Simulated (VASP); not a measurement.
A run of VASP 6.6.1:

The input INCAR:

```
PREC     = Accurate       # precision mode
ENCUT    = 520            # plane-wave cutoff, eV
EDIFF    = 1E-6           # SCF threshold, eV
ISMEAR   = 0              # smearing method
SIGMA    = 0.03           # smearing width, eV
LREAL    = F              # projectors in reciprocal space
LASPH    = T              # aspherical terms in the spheres
NELM     = 120            # most SCF steps
ALGO     = Fast           # electronic algorithm
ISIF     = 2              # what is computed and relaxed
LWAVE    = F              # write WAVECAR
LCHARG   = F              # write CHGCAR
LDIPOL   = T            
IDIPOL   = 3            
DIPOL    = 0.5 0.5 0.509
GGA      = PS             # functional
IBRION   = 2              # ionic algorithm
NSW      = 90             # ionic steps
EDIFFG   = -0.01          # ionic threshold
KPAR     = 4
```

File KPOINTS:

```
regular mesh
0
Gamma
  6 6 1
```

File POSCAR:

```
BaZrO3
1.0
    4.1893500000      0.0000000000      0.0000000000
    0.0000000000      4.1893500000      0.0000000000
    0.0000000000      0.0000000000     24.4733750000
Ba O Zr
3 9 3
Direct
    0.0000000000      0.0000000000      0.2860251200
    0.0000000000      0.0000000000      0.4572050200
    0.0000000000      0.0000000000      0.6283849300
    0.5000000000      0.5000000000      0.2860251200
    0.0000000000      0.5000000000      0.3716150700
    0.5000000000      0.0000000000      0.3716150700
    0.5000000000      0.5000000000      0.4572050200
    0.0000000000      0.5000000000      0.5427949800
    0.5000000000      0.0000000000      0.5427949800
    0.5000000000      0.5000000000      0.6283849300
    0.0000000000      0.5000000000      0.7139748800
    0.5000000000      0.0000000000      0.7139748800
    0.5000000000      0.5000000000      0.3716150700
    0.5000000000      0.5000000000      0.5427949800
    0.5000000000      0.5000000000      0.7139748800
```

Potentials or basis: VASP PAW PBE potentials, release 64 (Ba_sv, O, Zr_sv).

Run with:

```console
$ cat potpaw_PBE.64/Ba_sv/POTCAR potpaw_PBE.64/O/POTCAR potpaw_PBE.64/Zr_sv/POTCAR > POTCAR
$ mpirun -np 4 vasp_std > vasp.out
```

Hardware: 4 MPI ranks on Intel(R) Xeon(R) Platinum 8488C (Sapphire Rapids), with other jobs on the host.

Q: Estimate the wall time of this run.

A: It took 41 min on 4 MPI ranks on Intel(R) Xeon(R) Platinum 8488C (Sapphire Rapids), with other jobs on the host, peak memory 0.68 GiB a rank. Counts: scf iterations 347, k points 10, ion steps 26.
